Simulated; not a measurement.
# Ca started on a Sn site in chalcopyrite ZnSnP2, 64 atoms, charge 0

The calculation used DFT, PBEsol, PAW, plane waves.

Command:

```sh
dft run in.yaml --threads 8 --pin off --max-ram 118750MiB --runs-dir r --events-out ev --progress --plain --backend cuda --devices 0, --max-vram 170GiB
```

The input less its lattice and atoms:

```yaml
crystal:
  symmetry: { detect: false }
kpoints:
  mp_grid: { grid: [1, 1, 1], shift: [0.25, 0.25, 0.25] }
hamiltonian:
  xc: pbesol
scf:
  occupations: { method: fermi_dirac, width: 0.01 }
relax:
  f_tol: 0.03
  max_steps: 80
  escape_saddle: false
  adjacent_minimum: "off"
output:
  forces: true
  eigenvalues: true
  populations: true
```

Start:

```xyz
64
Lattice="11.2438 -0.0002 -0.0001 -0.0002 11.2438 -0.0001 -0.0001 -0.0001 11.2810" Properties=species:S:1:pos:R:3 pbc="T T T"
Zn   11.2384   11.2365    0.0145
Zn   11.2423    5.6419    0.0097
Zn    5.6431   11.2197   11.2797
Zn    5.6480    5.6520    0.0009
Zn    0.0241    2.8088    2.7990
Zn   11.2236    8.4384    2.8577
Zn    5.6409    2.8159    2.8018
Zn    5.5980    8.3827    2.7768
Zn    2.8531    0.0011    8.4517
Zn    2.7838    5.6278    8.4455
Zn    8.4593   11.2432    8.4937
Zn    8.4573    5.6275    8.4761
Zn    2.8587    2.8322    5.6212
Zn    2.8192    8.4619    5.6403
Zn    8.4180    2.8172    5.6577
Zn    8.4262    8.4387    5.6401
Sn   11.2433   11.2414    5.6367
Sn   11.2364    5.6022    5.6218
Sn    5.6059    0.0173    5.6600
Sn    2.8349   11.2303    2.8081
Sn    2.8245    5.6209    2.8009
Sn    8.4367    0.0247    2.8473
Sn    8.4085    5.6332    2.8232
Sn    2.7780    2.8241    0.0022
Sn    2.8068    8.4516    0.0121
Sn    8.4288    2.8121   11.2595
Sn    8.4123    8.4324   11.2675
Sn   11.2030    2.8325    8.4207
Sn    0.0161    8.3911    8.4883
Sn    5.5721    2.8220    8.4683
Sn    5.6544    8.4030    8.4695
Ca    5.6203    5.6133    5.6028
P     1.2758    1.3555    1.3985
P     1.2830    7.0244    1.3859
P     6.9207    1.4342    1.3884
P     6.8934    7.0086    1.4107
P     1.5457    1.4319    7.0100
P     1.5499    7.0362    7.0689
P     7.1932    1.4052    7.0359
P     7.1398    7.0021    7.0225
P     4.3400    4.2116    1.3923
P     4.3695    9.8551    1.4162
P     9.9695    4.1932    1.4616
P     9.9663    9.8515    1.4370
P     4.1967    1.5032    4.2442
P     4.2378    7.1482    4.2091
P     9.8105    1.5291    4.2752
P     9.8557    7.1345    4.2332
P     1.3975    4.0732    4.2134
P     1.3924    9.7136    4.2049
P     7.0535    4.0587    4.2296
P     7.0478    9.6660    4.2491
P     4.2008    1.2527    9.9011
P     4.2336    6.8629    9.8534
P     9.8125    1.2367    9.8919
P     9.8432    6.9079    9.8913
P     4.1158    4.2049    7.0569
P     4.0901    9.8550    7.0871
P     9.6597    4.2187    7.0495
P     9.7270    9.8312    7.0737
P     1.4267    4.3386    9.8410
P     1.4008    9.9684    9.8697
P     7.0156    4.3177    9.8775
P     7.0213    9.9813    9.8785
```

Steps:

```
 step  energy less the first (eV)  largest force component (eV/Å)
start                       0.000                           1.423
    1                      -1.017                           0.369
    2                      -1.069                           0.204
    3                      -1.134                           0.041
    4                      -1.139                           0.026
    5                      -1.143                           0.033
    6                      -1.151                           0.073
    7                      -1.161                           0.121
    8                      -1.175                           0.098
    9                      -1.183                           0.062
   10                      -1.184                           0.041
   11                      -1.185                           0.009
```

A structure on the way, about -1.07 eV from the start:

```xyz
64
Lattice="11.2438 -0.0002 -0.0001 -0.0002 11.2438 -0.0001 -0.0001 -0.0001 11.2810" Properties=species:S:1:pos:R:3 pbc="T T T"
Zn   11.2433    0.0048    0.0035
Zn    0.0031    5.6634   11.2267
Zn    5.6209   11.2048   11.2711
Zn    5.6319    5.6252   11.2714
Zn    0.0298    2.8322    2.8297
Zn   11.2352    8.4401    2.8279
Zn    5.6558    2.7815    2.7302
Zn    5.6272    8.4224    2.7693
Zn    2.8491   11.2248    8.4634
Zn    2.8051    5.6368    8.5115
Zn    8.4272   11.2255    8.4626
Zn    8.3890    5.6478    8.4127
Zn    2.7858    2.7894    5.6428
Zn    2.7803    8.4576    5.6632
Zn    8.4525    2.7986    5.6793
Zn    8.3464    8.3956    5.6567
Sn   11.2279    0.0049    5.6909
Sn    0.0111    5.6484    5.6705
Sn    5.6042    0.0211    5.6509
Sn    2.8275    0.0040    2.8773
Sn    2.7913    5.7369    2.8317
Sn    8.4330    0.0386    2.8559
Sn    8.5267    5.5670    2.8356
Sn    2.8646    2.8145    0.0661
Sn    2.8072    8.4415    0.0088
Sn    8.4757    2.8401    0.0204
Sn    8.4527    8.3989    0.0166
Sn    0.0527    2.8286    8.4880
Sn   11.1948    8.4547    8.4685
Sn    5.5692    2.8328    8.4925
Sn    5.7387    8.3974    8.4391
Ca    5.5310    5.4332    5.4923
P     1.2807    1.3876    1.4242
P     1.2092    7.0404    1.3648
P     6.9106    1.3547    1.3299
P     6.9317    6.9640    1.4297
P     1.5573    1.3783    7.0691
P     1.5405    7.0508    7.0985
P     7.1402    1.4162    7.0855
P     7.1163    6.9695    7.0068
P     4.3568    4.2816    1.4572
P     4.3366    9.8611    1.4118
P    10.0836    4.2371    1.3564
P     9.9604    9.8555    1.4257
P     4.2480    1.5912    4.2136
P     4.1183    7.3505    4.1502
P     9.8770    1.5644    4.2460
P     9.8422    7.1830    4.2529
P     1.4179    4.1231    4.2276
P     1.3701    9.7133    4.2478
P     7.2128    3.8550    4.0247
P     6.9954    9.7152    4.2102
P     4.2136    1.2379    9.9092
P     4.2336    6.9251    9.8671
P     9.8366    1.2678    9.8474
P     9.8096    6.8588    9.8310
P     3.8905    4.0850    7.1938
P     4.1158    9.7984    7.0614
P     9.7281    4.2048    7.0674
P     9.6510    9.8089    7.0007
P     1.4397    4.3429    9.9350
P     1.4008    9.9784    9.8586
P     7.0493    4.3462    9.8715
P     7.0493    9.9621    9.9115
```

End:

```
Zn Sn Ca P
1.0
    11.24383   -0.00024   -0.00005
    -0.00024   11.24383   -0.00005
    -0.00005   -0.00005   11.28096
Zn Sn Ca P
16 15 1 32
Direct
  0.99851 0.00234 0.99945
  0.99989 0.50457 0.99678
  0.49966 0.99376 0.99921
  0.50052 0.50117 0.00111
  0.00198 0.25320 0.25064
  0.00124 0.75165 0.24859
  0.50175 0.24802 0.24267
  0.49504 0.74804 0.25482
  0.25044 0.99929 0.74928
  0.24554 0.51082 0.75685
  0.74786 0.00248 0.74747
  0.74531 0.50798 0.74544
  0.24678 0.24975 0.50182
  0.25545 0.74940 0.49533
  0.75473 0.25185 0.50009
  0.74442 0.74554 0.50369
  0.00028 0.99629 0.49972
  0.00278 0.50222 0.50105
  0.50134 0.00136 0.50195
  0.25122 0.00341 0.25197
  0.25306 0.51037 0.25357
  0.75020 0.00128 0.25169
  0.75722 0.50661 0.24591
  0.25161 0.25141 0.00365
  0.25044 0.75398 0.00186
  0.75130 0.25311 0.00039
  0.74999 0.75293 0.99874
  0.00024 0.25120 0.74915
  0.99739 0.75336 0.75013
  0.49423 0.24976 0.75957
  0.50538 0.74516 0.74414
  0.49701 0.44677 0.49590
  0.11208 0.12493 0.12558
  0.11218 0.62551 0.12226
  0.61401 0.11991 0.11904
  0.61308 0.62770 0.12484
  0.13530 0.12227 0.62522
  0.13742 0.63072 0.62577
  0.63438 0.13241 0.62603
  0.62784 0.61682 0.61578
  0.38673 0.37850 0.12734
  0.38766 0.87582 0.12907
  0.89355 0.37652 0.12154
  0.88727 0.87686 0.12538
  0.37787 0.14079 0.37687
  0.38284 0.63060 0.38280
  0.87904 0.13648 0.37534
  0.87806 0.64086 0.37726
  0.12693 0.36600 0.37392
  0.12749 0.86203 0.37343
  0.65266 0.34362 0.34606
  0.62411 0.86303 0.37489
  0.37180 0.10681 0.88092
  0.37606 0.61713 0.87742
  0.87338 0.11392 0.87307
  0.87323 0.61346 0.87319
  0.33695 0.36043 0.65148
  0.36385 0.87397 0.62474
  0.86373 0.37795 0.62550
  0.85927 0.87462 0.62257
  0.12437 0.38596 0.87774
  0.12423 0.88893 0.87552
  0.62607 0.38951 0.87569
  0.62452 0.88666 0.87181
```

Self-consistency was reached.

Time: 9.8 s of wall time on one NVIDIA GB200 with 8 processor threads, on a host shared with other runs; peak host memory 2.1 GiB.

(1) How much energy did the relaxation gain, and which atom moved most?

The run had no spin, and a state with a moment may lie lower. The one k point has no symmetry partners, which can distort the end along one axis.

Results:

(1) 1.19 eV in 11 steps, from a start with small random displacements; atom 32 (Ca) moved 0.59 Å, the median atom 0.07 Å (drift of the whole cell removed).
